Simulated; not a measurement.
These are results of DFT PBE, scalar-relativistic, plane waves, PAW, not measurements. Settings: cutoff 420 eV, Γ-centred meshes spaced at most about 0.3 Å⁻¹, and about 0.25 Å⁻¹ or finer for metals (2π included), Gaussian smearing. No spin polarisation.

Temperature and zero-point effects are left out.

Task: Order these relaxed structures of GeOs4 by energy, lowest first, with the energy over the lowest of them.
A.

```xyz
5
Lattice="-2.7838 2.7838 2.7838 2.7838 -2.7838 2.7838 2.7838 2.7838 -2.7838" Properties=species:S:1:pos:R:3 pbc="T T T"
Ge    0.0000    0.0000    0.0000
Os    1.3919    1.3919    1.3919
Os   -1.3919    1.3919    1.3919
Os    1.3919    1.3919   -1.3919
Os    1.3919   -1.3919    1.3919
```

B.

```xyz
5
Lattice="4.7102 0.0000 0.0000 0.0000 4.7102 0.0000 0.0000 0.0000 4.7102" Properties=species:S:1:pos:R:3 pbc="T T T"
Ge    0.0000    0.0000    0.0000
Os    2.3551    2.3551    2.3551
Os    0.0000    2.3551    2.3551
Os    2.3551    0.0000    2.3551
Os    2.3551    2.3551    0.0000
```

C.

```xyz
5
Lattice="4.4473 0.0000 0.0000 -2.2237 3.8515 0.0000 0.0000 0.0000 5.0686" Properties=species:S:1:pos:R:3 pbc="T T T"
Ge    0.0000    0.0000    2.5343
Os    2.2237    1.2838    2.5343
Os    0.0000    2.5677    2.5343
Os    2.2237    1.2838    0.0000
Os    0.0000    0.0000    0.0000
```

Result: C (0 meV/atom), A (215 meV/atom), B (911 meV/atom). Forms: C P-6m2; A Im-3m; B Pm-3m. Counting Os atoms around Ge (those within 1.25 times the shortest such distance or 1.15 times the sum of covalent radii; a plus sign parts nearer from farther groups; the shortest distance is added where it is long for a bond): C has Ge 8; A has Ge 8; B has Ge 12+8 from 3.3 Å. All come from invented guesses. Even the lowest of the cells shown lies +1.34 eV/atom against the elements.

Spin–orbit coupling, which can matter for Os, is left out. Cells relaxed within their symmetry can be saddle points. Some candidate types were left out of the draw beforehand, so a known form may be missing.
